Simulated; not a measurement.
**Every step of a relaxation of PbSO (1T layer)**

DFT, r2SCAN, PAW with the program's default frozen-core files, scalar-relativistic; a Γ-centred 15×15×1 k mesh, Fermi–Dirac smearing of 0.02 eV, no spin polarisation. The run relaxes the plane's vectors and the atoms.

Command: `dft run input.yaml --threads 2 --pin off --max-ram 4096MiB --backend cpu --events-out ev --progress --plain --runs-dir out` It took 120 s on 2 threads of Arm Neoverse V2, on a shared host, peak memory 1.1 GiB.

```yaml
crystal:
  lattice:
    - [3.4136, 0.0, 0.0]
    - [-1.7068, 2.9562643184, 0.0]
    - [0.0, 0.0, 22.0]
  atoms:
    - { symbol: Pb, position: [0.0, 0.0, 0.5] }
    - { symbol: O, position: [0.3333333333, 0.6666666667, 0.5684545455] }
    - { symbol: S, position: [0.6666666667, 0.3333333333, 0.4315454545] }
  periodic: [true, true, false]
kpoints:
  mp_grid: { grid: [15, 15, 1] }
scf:
  occupations: { method: fermi_dirac, width: 0.02 }
hamiltonian:
  xc: r2scan
  pseudopotentials: { kind: paw }
output:
  forces: true
  stress: true
relax:
  f_tol: 0.01
  max_steps: 60
  cell: {}
```

The program lengthens the vector along the normal, which doesn't repeat.

Each step lists its free energy a cell above the last geometry, the cell vectors (Å), and Cartesian positions (Å) with forces (eV/Å).

The first step:

```
step 1  dF = 1254.70 meV
  cell 3.4136 0.0000 0.0000  -1.7068 2.9563 0.0000  0.0000 0.0000 29.8240
  Pb 0.0000 0.0000 11.0000   0.0000 0.0000 5.5207
  O 0.0000 1.9708 12.5060   0.0000 0.0000 -3.5753
  S 1.7068 0.9854 9.4940   0.0000 0.0000 -1.9454
```

Spin–orbit coupling is left out, which matters for the heavy atoms. The PAW files were made under PBE.

Question: Where does the relaxation end, and by which steps?

Answer: After 5 geometries, with a shortest distance of 2.284 Å. The further steps:
```
step 2  dF = 228.02 meV
  cell 3.4315 0.0000 0.0000  -1.7158 2.9718 0.0000  0.0000 0.0000 29.8240
  Pb 0.0000 0.0000 11.1948   0.0000 0.0000 0.1861
  O 0.0000 1.9812 12.3223   0.0000 0.0000 -0.8663
  S 1.7158 0.9906 9.4829   0.0000 0.0000 0.6802
step 3  dF = 8.56 meV
  cell 3.5980 0.0000 0.0000  -1.7990 3.1160 0.0000  0.0000 0.0000 29.8240
  Pb 0.0000 0.0000 11.1993   0.0000 0.0000 0.3787
  O 0.0000 2.0773 12.1448   0.0000 0.0000 0.0392
  S 1.7990 1.0387 9.6559   0.0000 0.0000 -0.4180
step 4  dF = 0.65 meV
  cell 3.5953 0.0000 0.0000  -1.7977 3.1136 0.0000  0.0000 0.0000 29.8240
  Pb 0.0000 0.0000 11.2090   0.0000 0.0000 0.0837
  O 0.0000 2.0758 12.1572   0.0000 0.0000 0.0172
  S 1.7977 1.0379 9.6337   0.0000 0.0000 -0.1017
step 5  dF = 0.00 meV
  cell 3.5995 0.0000 0.0000  -1.7997 3.1172 0.0000  0.0000 0.0000 29.8240
  Pb 0.0000 0.0000 11.2122   0.0000 0.0000 -0.0045
  O 0.0000 2.0782 12.1595   0.0000 0.0000 0.0030
  S 1.7997 1.0391 9.6283   0.0000 0.0000 0.0013
step 6  dF = -1.10 meV  (same geometry on a basis chosen anew; earlier energies don't compare to the last digit)
  cell 3.5995 0.0000 0.0000  -1.7997 3.1172 0.0000  0.0000 0.0000 29.8240
  Pb 0.0000 0.0000 11.2122   0.0000 0.0000 -0.0043
  O 0.0000 2.0782 12.1595   0.0000 0.0000 0.0030
  S 1.7997 1.0391 9.6283   0.0000 0.0000 0.0012
```
